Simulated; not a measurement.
# Two states of EuZnSi

```
Zn Si Eu
1.0
     2.12831    3.68799   -0.01004
    -2.12138    3.68398   -0.00824
    -0.00360   -0.02114    8.49601
Zn Si Eu
2 2 2
Direct
  0.35198 0.33631 0.25544
  0.63585 0.67635 0.75080
  0.35677 0.35971 0.75073
  0.70321 0.64446 0.27617
  0.01835 0.00588 0.00869
  0.97851 0.03714 0.49240
```

Method: r2SCAN, with U_eff = 2.91 eV on Eu f (all-electron-ortho-atomic projectors); PAW, plane waves to 500 eV, 5×5×2 Γ-centred mesh, fermi-dirac occupations (width 0.0143 eV), atoms fixed.

State A: Eu5 up, Eu6 down (collinear spin). State B: Eu5 up, Eu6 up (collinear spin).

Question: Which state is lower, and how do they differ?

Answer: State B is lower by 4.0 meV an atom at zero smearing. So small a gap isn't resolved on this mesh where a state is a metal.

| state | free energy (meV/atom) | largest moment in a small sphere (μB) | net moment (μB/cell) | gap on mesh (eV) | pressure (GPa) | largest force (eV/Å) |
| --- | --- | --- | --- | --- | --- | --- |
| A | 4.0 | 6.91 | 0.06 | metal | 2.4 | 2.30 |
| B | 0.0 | 6.90 | 14.12 | metal | 2.2 | 2.29 |

Origin: a strained cell with displaced atoms, so it need not be a known compound. Caveats: the k mesh is coarse if the cell is a metal; atoms or cell far from equilibrium.

Run times: of two timed runs behind this (inputs of 6 atoms), the shorter took 93 s of wall time and the longer 2.9 min, on one thread (processor not recorded). The program was a development build.
